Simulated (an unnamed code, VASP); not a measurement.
# GaP: VASP beside the unnamed code

File INCAR:

```
SYSTEM = GaP
ALGO     = Fast           ! electronic algorithm
DIPOL    = 0.5 0.5 0.380
EDIFF    = 1E-7           ! SCF threshold, eV
ENCUT    = 520            ! plane-wave cutoff, eV
GGA      = PE             ! functional
IDIPOL   = 3            
ISIF     = 2              ! what is computed and relaxed
ISMEAR   = 0              ! smearing method
IVDW     = 12             ! dispersion correction
LASPH    = .True.         ! aspherical terms in the spheres
LCHARG   = .False.        ! write CHGCAR
LDIPOL   = .True.       
LREAL    = .False.        ! projectors in reciprocal space
LWAVE    = .False.        ! write WAVECAR
NBANDS   = 26             ! bands
NELM     = 100            ! most SCF steps
PREC     = Accurate       ! precision mode
SIGMA    = 0.05           ! smearing width, eV
```

KPOINTS

```
k-points
0
Gamma
  9 9 1
  0 0 0
```

Contents of POSCAR:

```
GaP
1.0
    3.8810979809      0.0000000000      0.0000000000
   -1.9405489905      3.3611294461      0.0000000000
    0.0000000000      0.0000000000     18.2908084212
Ga P
2 2
Direct
    0.3333333333      0.6666666667      0.2676428563
    0.8333333333      1.0000000000      0.5139635277
    0.6666666667      0.3333333333      0.2460252109
    0.5000000000      1.3333333333      0.4923458823
```

Input for the unnamed code:

```yaml
crystal:
  lattice:
    - [3.8810979809, 0.0, 0.0]
    - [-1.9405489905, 3.3611294461, 0.0]
    - [0.0, 0.0, 18.2908084212]
  atoms:
    - { symbol: Ga, position: [0.3333333333, 0.6666666667, 0.2676428563] }
    - { symbol: P, position: [0.6666666667, 0.3333333333, 0.2460252109] }
    - { symbol: Ga, position: [0.8333333333, 1.0, 0.5139635277] }
    - { symbol: P, position: [0.5, 1.3333333333, 0.4923458823] }
basis:
  ecutwfc: 420
kpoints:
  mp_grid: { grid: [9, 9, 1] }
hamiltonian:
  xc: pbe
  dispersion: d3bj
scf:
  occupations: { method: gaussian, width: 0.05 }
output:
  forces: true
  eigenvalues: true
efield:
  axis: 3
  dipole_correction: true
  ramp_width: 0.04
```

Alike in both runs: task single point; functional PBE; dispersion D3(BJ); k mesh 9 × 9 × 1; occupations gaussian, width 0.05 eV; no spin polarisation.

|  | VASP | unnamed code |
| --- | --- | --- |
| version | VASP 6.6.1 | unnamed code |
| potentials or method | VASP PAW PBE potentials, release 64 (Ga_d, P) | scalar-relativistic, plane waves, PAW |
| plane-wave cutoff (eV) | 520 | 420 |
| valence electrons in the cell | 36 | 36 |

The unnamed code gave:

* gap on the k mesh at the Fermi level (eV): 0.94
* least direct gap on the mesh (eV): 1.34
* rms of the force components (eV/Å): 0.025

**Question.** Estimate VASP's values.

**Answer.** gap on the k mesh at the Fermi level (eV): 0.96; least direct gap on the mesh (eV): 1.35; rms of the force components (eV/Å): 0.026.

With one functional, cell and mesh, what is left measures potentials, basis and numerics.

Run times:

- unnamed code: 39 s of wall time on 1 thread of an Arm Neoverse N1, started by `dft run input.yaml --threads 1 --pin off --max-ram 3072MiB --backend cpu --events-out ev --progress --plain --runs-dir out`.

Each run was timed once on a host shared with other jobs, which can slow it. A run may also have computed things that aren't shown. The unnamed code was a development build.
